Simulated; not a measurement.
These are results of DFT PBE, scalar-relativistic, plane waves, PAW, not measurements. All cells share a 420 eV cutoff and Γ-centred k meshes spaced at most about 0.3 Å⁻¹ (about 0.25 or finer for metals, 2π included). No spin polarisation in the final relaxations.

These are static total energies at zero pressure.

Two forms of KSn4O were relaxed alike.

A.

```cif
data_structure
_symmetry_space_group_name_H-M 'P4/mmm'
_symmetry_Int_Tables_number 123
_cell_length_a 4.5224
_cell_length_b 4.5224
_cell_length_c 8.9139
_cell_angle_alpha 90.000
_cell_angle_beta 90.000
_cell_angle_gamma 90.000
_cell_volume 182.30
loop_
_atom_site_label
_atom_site_type_symbol
_atom_site_symmetry_multiplicity
_atom_site_Wyckoff_symbol
_atom_site_fract_x
_atom_site_fract_y
_atom_site_fract_z
_atom_site_occupancy
K1 K 1 d 0.50000 0.50000 0.50000 1
Sn1 Sn 4 i 0.00000 0.50000 0.83785 1
O1 O 1 c 0.50000 0.50000 0.00000 1
```

B.

```cif
data_structure
_symmetry_space_group_name_H-M 'P6/mmm'
_symmetry_Int_Tables_number 191
_cell_length_a 5.1795
_cell_length_b 5.1795
_cell_length_c 11.1709
_cell_angle_alpha 90.000
_cell_angle_beta 90.000
_cell_angle_gamma 120.000
_cell_volume 259.53
loop_
_atom_site_label
_atom_site_type_symbol
_atom_site_symmetry_multiplicity
_atom_site_Wyckoff_symbol
_atom_site_fract_x
_atom_site_fract_y
_atom_site_fract_z
_atom_site_occupancy
K1 K 1 b 0.00000 0.00000 0.50000 1
Sn1 Sn 2 e 0.00000 0.00000 0.81964 1
Sn2 Sn 2 c 0.33333 0.66667 0.00000 1
O1 O 1 a 0.00000 0.00000 0.00000 1
```

**Question.** Which form is favoured at zero pressure, and by what margin per atom?

**Answer.** A is lower, by 81 meV/atom. A has space group P4/mmm (No. 123), 30.4 Å³/atom and no gap on its mesh; B has space group P6/mmm (No. 191), 43.3 Å³/atom and no gap. Counting K or Sn atoms around O (for each partner element, those within 1.25 times its shortest distance or 1.15 times the sum of covalent radii, where it is the nearest in units of that sum or under 1.3; the shortest distance is added where it is long for a bond), A has O 8 from 2.7 Å and B has O 2. The denser one is the lower, and pressure would at first widen the difference. In A, K is surrounded by 8 Sn at 3.77 Å, 2 O at 4.46 Å and 4 K at 4.52 Å; Sn has 2 O at 2.68 Å, 1 Sn at 2.89 Å, 4 Sn at 3.20 Å and 2 K at 3.77 Å; around O lie 8 Sn at 2.68 Å and 2 K at 4.46 Å. In B, K is surrounded by 2 Sn at 3.57 Å; Sn on a site of symmetry 6mm is surrounded by 1 O at 2.01 Å, 1 K at 3.57 Å and 6 Sn at 3.61 Å; O is surrounded by 2 Sn at 2.01 Å and 6 Sn at 2.99 Å; 1 more site not described. Both come from invented guesses. A third cell relaxed alike, in P4/mmm, lies 188 meV/atom below the lower of the two.

A magnetic state wasn't ruled out in cells without spin, among them P4/mmm, P6/mmm. Cells relaxed within their symmetry can be saddle points.

Timing: 3 of the runs behind this (PBE cell relaxation; inputs of 6 atoms) took 91 s to 3 min of wall time each, on one thread of Arm Neoverse V2. Launch command: `dft run input.yaml --threads 1 --pin off --max-ram 2560MiB --backend cpu --events-out ev --progress --plain --runs-dir out`. The hosts were shared, so the times are rough. The program was a development build.
